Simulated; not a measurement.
## Relaxing Y3Ni

These are results of an electronic-structure code, DFT PBE, scalar-relativistic, plane waves, PAW, not measurements. Cutoff 420 eV, Γ-centred k mesh, Gaussian smearing, no spin polarisation in the final step.

The start puts Y3Ni on the Li3N structure type (P6/mmm, No. 191), with Ni in place of N, Y in place of Li, at a guessed volume.

```xyz
4
Lattice="4.9262 0.0000 0.0000 -2.4631 4.2662 0.0000 0.0000 0.0000 5.1991" Properties=species:S:1:pos:R:3 pbc="T T T"
Y     0.0000    0.0000    2.5995
Y     0.0000    2.8441    0.0000
Y     2.4631    1.4221    0.0000
Ni    0.0000    0.0000    0.0000
```

Cell and atoms relax at zero pressure; the relaxation can't lower the symmetry of the start. After a coarse first stage the cell is made exact in the group found at 0.06 Å.

Energies over the elements count from the elements' standard structures at the same level, with no empirical corrections.

**Question.** What does it relax into?

**Answer.** It keeps P6/mmm (No. 191). The result has the Li3N structure. Conventional cell: a = 5.288 Å, c = 4.859 Å. Y on Wyckoff site b (1 atom of the primitive cell) is coordinated by 2 Ni at 2.43 Å; Y on Wyckoff site c (2 atoms of the primitive cell) is coordinated by 3 Ni at 3.05 Å and 3 Y at 3.05 Å; around Ni lie 2 Y at 2.43 Å and 6 Y at 3.05 Å.

Space group P6/mmm (No. 191). a = 5.288 Å, b = 5.288 Å, c = 4.859 Å, α = 90.00°, β = 90.00°, γ = 120.00°
```tsv
atom	site	symmetry	x	y	z
Y	1b	6/mmm	0.0000	0.0000	0.5000
Y	2c	-6m2	0.3333	0.6667	0.0000
Ni	1a	6/mmm	0.0000	0.0000	0.0000
```

**Question.** What are its volume, energy, density and gap?

**Answer.** The volume per atom is 29.41 Å³ and the density is 4.59 g/cm³. The energy over the elements is 0.12 eV/atom and the gap on the 12×12×10 mesh is 0 eV (a metal).

The final run used a 12×12×10 mesh on its 4-atom cell and 0.10 eV smearing. For metals, differences of a few meV/atom aren't resolved. Symmetry constrained the relaxation, so the result can be a saddle point.

Cost: 3 runs of about 1.5 core-minutes in all, on Intel Xeon 6975P-C (Granite Rapids) (shared hosts).